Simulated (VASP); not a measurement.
Runs of VASP 6.6.1 on CsI. It takes space group Fm-3m (No. 225, cubic). Conventional cell: a = 7.786 Å, b = 7.786 Å, c = 7.786 Å, α = 90.00°, β = 90.00°, γ = 90.00°. Around Cs (site symmetry m-3m) lie 6 I at 3.89 Å. I (site symmetry m-3m) is surrounded by 6 Cs at 3.89 Å. The cell was built by a generator and needn't be a form met in nature.

```csv
level,k mesh,exchange at q = 0,grid for exact exchange (PRECFOCK),screening parameter,mesh quality,gap on the mesh (eV),pressure (GPa)
PBE,3 × 3 × 3,-,-,-,coarse,3.91,0.3
HSE06,4 × 4 × 4,truncated,Normal,0.2079 1/A,not flagged,(a),0.1
r2SCAN,4 × 4 × 4,-,-,-,not flagged,4.46,0.0
PBE,4 × 4 × 4,-,-,-,not flagged,3.91,0.3
```

Alike in all rows: task single point; potentials or basis VASP PAW PBE potentials, release 64 (Cs_sv, I); no spin polarisation; cell as given; cutoff (eV) 520; smearing gaussian 0.01 eV.

Question: Fill in the values left out.

Answer: (a) 4.87.

Caveats: some runs use coarse meshes; spin-orbit coupling is left out, which moves the levels of the heavy elements; the PAW data sets were made with another functional, which shifts forces and pressure a little (some runs).

A k mesh can miss the band edges, and the runs leave out spin-orbit coupling on Cs, I.

Wall time of the runs with 2 atoms in the input: PBE single point (2 runs), 19 to 24 s each; r2SCAN single point, 2 min; HSE06 single point, 9.1 min. They ran on one MPI rank of Intel Xeon Platinum 8488C (Sapphire Rapids). Launch command: `mpirun -np 1 vasp_std > vasp.out`. This isn't a like-for-like benchmark. The hosts were shared with other jobs, which can slow a run.
